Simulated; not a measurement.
input.yaml

```yaml
crystal:
  lattice:
    - [3.8735717368, 0.0, 0.0]
    - [0.0, 3.8735717368, 0.0]
    - [0.0, 0.0, 3.8735717368]
  atoms:
    - { symbol: Sr, position: [0.0, 0.0, 0.0] }
hamiltonian:
  xc: pbesol
  pseudopotentials:
    kind: paw
    paw:
      Sr: "pseudopotentials/Sr.paw"
basis:
  ecutwfc: 420
  fft_grid_basis: typed
kpoints:
  mp_grid: { grid: [10, 10, 10], shift: [0, 0, 0] }
magnetization:
  spin_polarized: false
scf:
  occupations: { method: fermi_dirac, width: 0.1 }
  lower_state_search: "off"
output:
  stress: true
```

Output

```
Warning: the record states the generating functional pbe (its physics header spells it `PBE`), which answers neither for hamiltonian.xc's functional nor for the pbesol family's — results may be inconsistent (PPs are generated against a specific XC)
Engine: dft, aarch64-unknown-linux-gnu
Pseudopotentials: kind: paw
Pseudopotential: Sr, paw, valence charge 10, recommended cutoff 420 eV (normal) 
Functional definition: PBEsol
  exchange = pbesol_x
  correlation = pbesol_c
Crystal: 1 atoms, lattice volume = 58.121 Å³
Basis set: ecut = 420 eV, 1141 PW (Γ)
Bands: 9, of which v1, the nominal top of the filled ones, is band 5 counted from 1 (4 counted from 0)
Symmetry: 48 space group operations
Space group: Pm-3m (ITA 221), of the structure as read, at distance tolerance 3.9e-5 Å
k-points: 56 of 1000
Non-local potential: Sr, projectors of the file, l = 0: 3, l = 1: 2, l = 2: 2
PAW form: soft (Blöchl's): semilocal exchange-correlation on the pseudo side does not see the compensation charge
PAW frozen core: Sr, regenerated for the run's functional, and the local potential with it (the file was generated under x = pbe(κ = 0.804, μ = 0.2195149727645171), c = pbe(β = 0.06672455060314922))
PAW one-centre angular grid: Sr, 110 points (default); XC on 64 Gauss nodes
Initial density: superposition of atomic densities (neutral atoms: chi_scale 0, normalization atom), corrected by the library's trained network
Initial wavefunctions: pseudopotential atomic-orbital guess
Functional: x = pbesol(κ = 0.804, μ = 0.12345679012345678), c = pbesol(β = 0.046)
SCF iter   1: F=—  HF=-3491.836825 eV  |F-HF|=—  |Δ(HF+E_count)|=         —  Δρ=1.54e-3  dr2=1.74e-3  ethr=1.77e-3  ⟨swp⟩=6.9  Hψ=4378  notcnv=0
SCF iter   2: F=—  HF=-3491.837353 eV  |F-HF|=—  |Δ(HF+E_count)|=   5.28e-4  Δρ=9.03e-4  dr2=8.68e-4  ethr=1.74e-5  ⟨swp⟩=2.1  Hψ=1146  notcnv=0
SCF iter   3: F=—  HF=-3491.837377 eV  |F-HF|=—  |Δ(HF+E_count)|=   2.36e-5  Δρ=2.30e-4  dr2=5.26e-5  ethr=8.68e-6  ⟨swp⟩=1.5  Hψ=535  notcnv=0
SCF iter   4: F=—  HF=-3491.837354 eV  |F-HF|=—  |Δ(HF+E_count)|=   2.22e-5  Δρ=6.32e-5  dr2=1.30e-6  ethr=5.26e-7  ⟨swp⟩=2.8  Hψ=807  notcnv=0
iter 5 did not close the SCF: its close was put off for the readings that it lacked (scf_convergence_deferred on its scf_iter line)
SCF iter   5: F=-3491.837355 eV  HF=-3491.837355 eV  |F-HF|=8.59e-9  |Δ(HF+E_count)|=   7.04e-7  Δρ=5.65e-6  dr2=1.61e-8  ethr=1.30e-8  ⟨swp⟩=2.2  Hψ=674  notcnv=0
SCF iter   6: F=-3491.837355 eV  HF=-3491.837355 eV  |F-HF|=5.64e-11  |Δ(HF+E_count)|=   1.23e-8  Δρ=6.20e-7  dr2=1.52e-10  ethr=1.61e-10  ⟨swp⟩=2.8  Hψ=1967  notcnv=0
SCF 1 converged in 6 iterations: F = -3491.837355 eV  dr2 = 1.52e-10
SCF converged after 6 iterations
Free energy (F): -3491.837355 eV
Harris-Foulkes:  -3491.837355 eV  (|F-HF|=5.64e-11)
Internal energy: -3491.797252 eV  (E = F + TS)
E sigma→0 (E₀):  -3491.817303 eV
Entropy (-TS):   -0.040104 eV (-40.104 meV/atom)
Fermi energy:    4.465888 eV
--- Per-component energies (eV) ---
  E_band       = -143.282650
  E_kinetic    = 241.245788
  E_local      = -803.659241  (includes V_loc(G=0)·N_el)
  E_nonlocal   = 204.165570
  E_hartree    = 207.461940
  E_xc         = -169.218766
  E_vxc        = -158.270363  (∫ρ·V_xc dr)
  E_paw        = -2644.557310  (= ΣΔE_a)
  E_vpaw       = -41.687991  (= ΣTr[D̂ρ^β])
  E_aug_tail   = -0.000001  (compensation charges beyond the density's cutoff)
  E_ewald      = -527.369578
  E_core_change = 0.134347  (= ΣΔE_core)
  E_smearing   = -0.040104  (= −TS)
  E_closure    = 0.000000  (closes the sum)
  Σ components = -3491.837355   (vs F -3491.837355, Δ=0.00e0)
--- Stress (GPa, compression-positive) ---
       -0.546999      -0.000000       0.000000
        0.000000      -0.546999       0.000000
        0.000000       0.000000      -0.546999
  P = ⅓ Tr σ = -0.5470 GPa (-5.470 kbar)
```

Run time: the PBEsol equation of state behind this needed 1.2 s on 2 threads of Arm Neoverse V1. The host was shared, so the time is rough. The program was a development build.
